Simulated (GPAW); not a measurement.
Runs of GPAW 26.7.0 on NbW. It takes space group Fm-3m (No. 225, cubic). Conventional cell: a = 5.359 Å, b = 5.359 Å, c = 5.359 Å, α = 90.00°, β = 90.00°, γ = 90.00°. Around Nb (site symmetry m-3m) lie 6 W at 2.68 Å. Around W (site symmetry m-3m) lie 6 Nb at 2.68 Å. The cell was built by a generator and needn't be a form met in nature.

```csv
level,potentials or basis,k mesh,eigensolver,convergence,gap on the mesh (eV),pressure (GPa),relaxed volume (Å³/atom)
BLYP,"PAW data sets generated in the run's folder for this functional, pw",9 × 9 × 9,davidson,density=1e-05 forces=0.0001,none,0.1,19.95
PW91,"PAW data sets generated in the run's folder for this functional, pw",6 × 6 × 6,-,-,none,0.0,(b)
LDA,"the program's PAW data sets (release 1.2.1) made for this functional, pw",6 × 6 × 6,-,-,none,0.0,18.03
TPSS,"GPAW PAW data sets (gpaw-data 1.2.1), pw",6 × 6 × 6,davidson,-,none,0.1,18.79
SCAN,"GPAW PAW data sets (gpaw-data 1.2.1), pw",6 × 6 × 6,-,-,none,0.0,(a)
```

Alike in all rows: task relaxation of cell and atoms; no spin polarisation; cell relaxed; cutoff (eV) 600; smearing fermi-dirac 0.05 eV.

**Question.** Fill in the values left out.

**Answer.** (a) 18.70; (b) 19.16.

Caveats: the real-space grid changes only in steps as the cell moves; the PAW data sets were made with another functional, which shifts forces and pressure a little (some runs).

A k mesh can miss the band edges, and the runs leave out spin-orbit coupling on Nb, W.

A gap of «none» marks a metal or a gap under the smearing width.

Runs at the PBE level aren't shown here.

Wall times with 2 atoms in the input: PW91 cell relaxation, 35 s; LDA cell relaxation, 37 s; BLYP cell relaxation, 58 s; TPSS cell relaxation, 2.5 min; SCAN cell relaxation, 2.5 min. They ran on one thread of Arm Neoverse V2 or Intel Xeon Platinum 8488C (Sapphire Rapids). This isn't a like-for-like benchmark. The hosts were shared with other jobs.
